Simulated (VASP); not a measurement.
The system is CrN.

```
Cr N
1.0
     2.60648    2.60648    0.00000
    -2.60648    2.60648    0.00000
     0.00000    0.00000    2.60648
Cr N
2 2
Cartesian
  0.0000 0.0000 0.0000
  0.0000 2.6065 0.0000
  1.3032 1.3032 1.3032
  -1.3032 1.3032 1.3032
```

The cell comes from a database or a generator and needn't be the stable form of this composition.

Base run:

* Program: VASP 6.6.1
* Functional: r2SCAN
* Potentials or basis: VASP PAW PBE potentials, release 64 (Cr_pv, N)
* Cutoff: 520 eV
* k mesh: 5 × 5 × 7
* Occupations: gaussian, width 0.05 eV
* Spin: collinear spin, antiferromagnetic start
* Starting moments: [3.0, -3.0, 0.0, 0.0] μB
* Hubbard terms: Cr d U = 3 eV

Its results: band gap on the k mesh none (metal or under the smearing width); pressure 9.2 GPa; net moment 0.00 μB per cell; site moments Cr +3.35, -3.35; N +0.00 μB.

Q: The run is repeated on the same cell with these changes: hubbard terms from Cr d U = 3 eV to Cr d U = 6 eV. What comes out?

A: Band gap on the k mesh none (metal or under the smearing width); pressure 23.6 GPa; net moment 0.00 μB per cell; site moments Cr +3.58, -3.58; N +0.00 μB.

Caveats: the PAW data sets were made with another functional, which shifts forces and pressure a little.

Not every run made on this cell is shown here.

Of two timed runs behind this (r2SCAN+U single point; inputs of 4 atoms), the shorter took 1.8 min of wall time and the longer 3.6 min, on one MPI rank of Intel Xeon 6975P-C (Granite Rapids). Launch command: `mpirun -np 1 vasp_std > vasp.out`. The hosts were shared, so the times are rough.
